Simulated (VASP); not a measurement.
## VASP 6.6.1, r²SCAN single-point calculation, MgZnO$_{2}$ (strained ordered alloy on rocksalt lattice)

INCAR

```
SIGMA = 0.01
ENCUT = 520
EDIFF = 1E-7
ALGO = Normal
ISMEAR = 0
PREC = Accurate
NELM = 120
METAGGA = R2SCAN
LELF = .TRUE.
LCHARG = .TRUE.
IBRION = -1
NSW = 0
NBANDS = 21
ISIF = 2
LWAVE = .FALSE.
LASPH = .TRUE.
LREAL = .FALSE.
```

KPOINTS

```
KPOINTS created by Atomic Simulation Environment
0
Gamma
8 8 6
0 0 0
```

KPOINTS_OPT

```
special points
6
Reciprocal
0.0000000000 0.0000000000 0.0000000000 1
0.0000000000 0.5000000000 0.0000000000 1
0.5000000000 0.5000000000 0.0000000000 1
0.0000000000 0.0000000000 0.5000000000 1
0.0000000000 0.5000000000 0.5000000000 1
0.5000000000 0.5000000000 0.5000000000 1
```

POSCAR

```
Mg O  Zn
 1.0000000000000000
     2.9993138445000000    0.0205452998000000    0.0000000000000000
     0.0205452998000000    2.9993138445000000    0.0000000000000000
     0.0000000000000000    0.0000000000000000    4.2340485834999999
 Mg  O   Zn
   1   2   1
Cartesian
  0.0000000000000000  0.0000000000000000  0.0000000000000000
  0.0000000000000000  0.0000000000000000  2.1170242917500004
  1.5099295721500003  1.5099295721500003  0.0000000000000000
  1.5099295721500003  1.5099295721500003  2.1170242917500004
```

VASP ran with the recommended PBE PAW datasets (26 valence electrons in the cell).

Command

```
mpirun -np 1 vasp_std
```

OSZICAR

```
N       E                     dE             d eps       ncg     rms          rms(c)
DAV:   1     0.176209680135E+03    0.17621E+03   -0.13901E+04  3616   0.162E+03
DAV:   2    -0.250863907100E+02   -0.20130E+03   -0.18874E+03  3723   0.367E+02
DAV:   3    -0.425024609782E+02   -0.17416E+02   -0.17271E+02  4109   0.107E+02
DAV:   4    -0.427298915049E+02   -0.22743E+00   -0.22731E+00  3852   0.124E+01
DAV:   5    -0.427312041379E+02   -0.13126E-02   -0.13126E-02  4002   0.993E-01    0.116E+01
DAV:   6    -0.339124300715E+02    0.88188E+01   -0.54257E+00  4785   0.613E+01    0.769E+00
DAV:   7    -0.341045121267E+02   -0.19208E+00   -0.26301E+00  3748   0.150E+01    0.411E+00
DAV:   8    -0.341303002645E+02   -0.25788E-01   -0.17922E-01  4518   0.467E+00    0.160E+00
DAV:   9    -0.341228597556E+02    0.74405E-02   -0.40583E-02  4642   0.264E+00    0.183E-01
DAV:  10    -0.341231024317E+02   -0.24268E-03   -0.71115E-03  4603   0.109E+00    0.960E-02
DAV:  11    -0.341233295740E+02   -0.22714E-03   -0.14313E-03  3668   0.321E-01    0.452E-02
DAV:  12    -0.341232601863E+02    0.69388E-04   -0.95856E-05  3930   0.143E-01    0.135E-02
DAV:  13    -0.341232518215E+02    0.83648E-05   -0.13241E-05  3899   0.282E-02    0.295E-03
DAV:  14    -0.341232502928E+02    0.15287E-05   -0.12848E-06  4109   0.169E-02    0.125E-03
DAV:  15    -0.341232492645E+02    0.10283E-05   -0.15702E-07  2592   0.349E-03    0.175E-03
DAV:  16    -0.341232498151E+02   -0.55055E-06   -0.12743E-07  2044   0.316E-03    0.415E-04
DAV:  17    -0.341232497724E+02    0.42663E-07   -0.22773E-08  1924   0.171E-03
   1 F= -.34123250E+02 E0= -.34123250E+02  d E =-.893544E-13
       N       E                     dE             ncg
DAV:   1     0.450856854510E+04   -0.40674E+04      252
DAV:   2     0.329423617717E+04   -0.12143E+04      267
DAV:   3     0.318879304755E+04   -0.10544E+03      287
DAV:   4     0.318744807280E+04   -0.13450E+01      272
DAV:   5     0.318744040031E+04   -0.76725E-02      292
DAV:   6     0.318744031051E+04   -0.89804E-04      275
DAV:   7     0.318744030925E+04   -0.12571E-05      297
DAV:   8     0.318744030923E+04   -0.19569E-07      234
```

From OUTCAR

```
k-points           NKPTS =     84   k-points in BZ     NKDIM =     84   number of bands    NBANDS=     21

   NELECT =      26.0000    total number of electrons

   dimension x,y,z NGX =    24 NGY =   24 NGZ =   32
   dimension x,y,z NGXF=    48 NGYF=   48 NGZF=   64

  energy-cutoff  :      520.00
  volume of cell :       38.09
      direct lattice vectors                 reciprocal lattice vectors
     2.999313845  0.020545300  0.000000000     0.333425235 -0.002283963  0.000000000
     0.020545300  2.999313845  0.000000000    -0.002283963  0.333425235  0.000000000
     0.000000000  0.000000000  4.234048583     0.000000000  0.000000000  0.236180568

 k-points in reciprocal lattice and weights: KPOINTS created by Atomic Simulation Env
   0.00000000  0.00000000  0.00000000       0.003
   0.12500000 -0.00000000  0.00000000       0.010
   0.25000000 -0.00000000  0.00000000       0.010
   0.37500000 -0.00000000  0.00000000       0.010
   0.50000000 -0.00000000  0.00000000       0.005
   0.12500000  0.12500000  0.00000000       0.005
   0.25000000  0.12500000  0.00000000       0.010
   0.37500000  0.12500000  0.00000000       0.010
   ...

 E-fermi :   3.3443

 k-point     1 :       0.0000    0.0000    0.0000
  band No.  band energies     occupation
      1     -16.3120      2.00000
      2     -14.8238      2.00000
      3      -2.2996      2.00000
      4      -1.9979      2.00000
      5      -1.5089      2.00000
      6      -1.5050      2.00000
      7      -1.4756      2.00000
      8      -1.2274      2.00000
      9       0.3932      2.00000
     10       0.5071      2.00000
     11       1.8906      2.00000
     12       1.8953      2.00000
     13       1.9370      2.00000
     14       5.6003      0.00000
     15      11.1842      0.00000
     16      13.3409      0.00000
     17      15.5641      0.00000
     18      20.2529      0.00000
     19      20.3561      0.00000
     20      20.6357      0.00000
     21      20.8055      0.00000

 k-point     2 :       0.1250   -0.0000    0.0000
  band No.  band energies     occupation
      1     -16.2006      2.00000
      2     -14.8058      2.00000
      3      -2.3014      2.00000
      4      -2.0800      2.00000
      5      -1.7555      2.00000
      6      -1.5021      2.00000
      7      -1.3910      2.00000
      8      -1.3488      2.00000
      9       0.1821      2.00000
     10       0.7403      2.00000
     11       1.2594      2.00000
     12       1.8172      2.00000
     13       2.0290      2.00000
     14       6.4232      0.00000
     15      11.6440      0.00000
     16      13.5938      0.00000
     17      15.4223      0.00000
     18      18.6179      0.00000
     19      19.6275      0.00000
     20      20.4458      0.00000
     21      20.5274      0.00000

 k-point     3 :       0.2500   -0.0000    0.0000
  band No.  band energies     occupation
      1     -15.8959      2.00000
      2     -14.7884      2.00000
      3      -2.5973      2.00000
      4      -2.3119      2.00000
      5      -2.2304      2.00000
      6      -1.4901      2.00000
      7      -1.4236      2.00000
      8      -1.0580      2.00000
      9      -0.3133      2.00000
     10       0.2945      2.00000
     11       1.1245      2.00000
     12       1.5758      2.00000
     13       2.4207      2.00000
     14       8.0039      0.00000
     15      12.6177      0.00000
     16      13.8011      0.00000
     17      15.0053      0.00000
     18      16.8861      0.00000
     19      18.5652      0.00000
     20      19.5292      0.00000
     21      21.1879      0.00000

 k-point     4 :       0.3750   -0.0000    0.0000
  band No.  band energies     occupation
      1     -15.4871      2.00000
      2     -14.8606      2.00000
      3      -3.2832      2.00000
      4      -2.5790      2.00000
      5      -2.3273      2.00000
      6      -1.4780      2.00000
      7      -1.3453      2.00000
      8      -1.0466      2.00000
      9      -0.5957      2.00000
     10       0.0015      2.00000
     11       1.2013      2.00000
     12       1.3000      2.00000
     13       2.9231      2.00000
     14       9.6829      0.00000
     15      12.7852      0.00000
     16      13.9574      0.00000
     17      14.4644      0.00000
     18      15.9966      0.00000
     19      17.3626      0.00000
     20      18.5584      0.00000
     21      20.9801      0.00000

 k-point     5 :       0.5000   -0.0000    0.0000
  band No.  band energies     occupation
      1     -15.1401      2.00000
      2     -15.0637      2.00000
      3      -3.5676      2.00000
      4      -2.7029      2.00000
      5      -2.3346      2.00000
      6      -1.4730      2.00000
      7      -1.3877      2.00000
      8      -1.2858      2.00000
      9      -0.3107      2.00000
     10      -0.0371      2.00000
     11       0.9507      2.00000
     12       1.3451      2.00000
     13       3.1471      2.00000
     14      11.2871      0.00000
     15      11.3699      0.00000
     16      14.2171      0.00000
     17      14.8037      0.00000
     18      15.7460      0.00000
     19      16.3891      0.00000
     20      18.1504      0.00000
     21      20.6733      0.00000

 k-point     6 :       0.1250    0.1250    0.0000
  band No.  band energies     occupation
      1     -16.0996      2.00000
      2     -14.7893      2.00000
      3      -2.2794      2.00000
      4      -2.1024      2.00000
      5      -2.0725      2.00000
      6      -1.5388      2.00000
      7      -1.2597      2.00000
      8      -1.2540      2.00000
      9       0.1080      2.00000
     10       0.6247      2.00000
     11       1.1608      2.00000
     12       1.7075      2.00000
     13       1.7471      2.00000
     14       7.1018      0.00000
     15      12.1007      0.00000
     16      13.8608      0.00000
     17      15.2932      0.00000
     18      17.8492      0.00000
     19      18.7664      0.00000
     20      19.9530      0.00000
     21      20.3503      0.00000

 k-point     7 :       0.2500    0.1250    0.0000
  band No.  band energies     occupation
      1     -15.8154      2.00000
      2     -14.7720      2.00000
      3      -2.6545      2.00000
      4      -2.2560      2.00000
      5      -2.2187      2.00000
      6      -1.5471      2.00000
      7      -1.3264      2.00000
      8      -0.9429      2.00000
      9      -0.3356      2.00000
     10       0.2178      2.00000
     11       0.9562      2.00000
     12       1.5228      2.00000
     13       1.9443      2.00000
     14       8.4815      0.00000
     15      13.0305      0.00000
     16      14.0417      0.00000
     17      14.9154      0.00000
     18      16.4711      0.00000
     19      17.5166      0.00000
     20      19.3368      0.00000
     21      20.3237      0.00000

 k-point     8 :       0.3750    0.1250    0.0000
  band No.  band energies     occupation
      1     -15.4333      2.00000
      2     -14.8358      2.00000
      3      -3.1691      2.00000
      4      -2.5463      2.00000
      5      -2.2545      2.00000
      6      -1.5317      2.00000
      7      -1.3179      2.00000
      8      -0.9688      2.00000
      9      -0.5030      2.00000
     10      -0.1154      2.00000
     11       1.0844      2.00000
     12       1.1662      2.00000
     13       2.4143      2.00000
     14       9.9231      0.00000
     15      12.9992      0.00000
     16      14.0703      0.00000
     17      14.4021      0.00000
     18      15.6462      0.00000
     19      16.7858      0.00000
     20      18.5773      0.00000
     21      20.2551      0.00000

 k-point     9 :       0.5000    0.1250    0.0000
  band No.  band energies     occupation
      1     -15.1085      2.00000
      2     -15.0206      2.00000
      3      -3.4099      2.00000
      4      -2.6898      2.00000
      5      -2.2599      2.00000
      6      -1.5252      2.00000
      7      -1.2794      2.00000
      8      -1.2773      2.00000
      9      -0.2114      2.00000
     10      -0.1578      2.00000
     11       0.9120      2.00000
     12       1.1254      2.00000
     13       2.6312      2.00000
     14      11.0088      0.00000
     15      11.9320      0.00000
     16      14.1603      0.00000
     17      14.7617      0.00000
     18      15.3997      0.00000
     19      16.1457      0.00000
     20      18.4075      0.00000
     21      20.2042      0.00000

 ...

  Total        0.0579282      0.0579282      0.0519590     -0.2575144      0.0000000      0.0000000
  in kB        2.4368065      2.4368065      2.1857082    -10.8326012      0.0000000      0.0000000
  external PRESSURE =       2.3531071 kB  Pullay stress =       0.0000000 kB

 POSITION                                       TOTAL-FORCE (eV/Angst)
 -----------------------------------------------------------------------------------
      0.00000      0.00000      0.00000         0.000000      0.000000      0.000000
      0.00000      0.00000      2.11702         0.000000      0.000000      0.000000
      1.50993      1.50993      0.00000        -0.000000      0.000000      0.000000
      1.50993      1.50993      2.11702        -0.000000      0.000000      0.000000
 -----------------------------------------------------------------------------------
    total drift:                                0.000000     -0.000000     -0.000000

  FREE ENERGIE OF THE ION-ELECTRON SYSTEM (eV)
  ---------------------------------------------------
  free  energy   TOTEN  =       -34.1232497724 eV

  energy  without entropy=      -34.1232497724  energy(sigma->0) =      -34.12324977
```

```json
{
 "gap between bands v and c": "2.30 eV",
 "least direct gap": "3.66 eV",
 "pressure": "0.2 GPa"
}
```

Band v is the last that the valence electrons fill when counted band by band, and c is the next.

The run took about 3.2 min on one core of a shared host (Intel Xeon Platinum 8488C) and held 0.24 GiB at most.
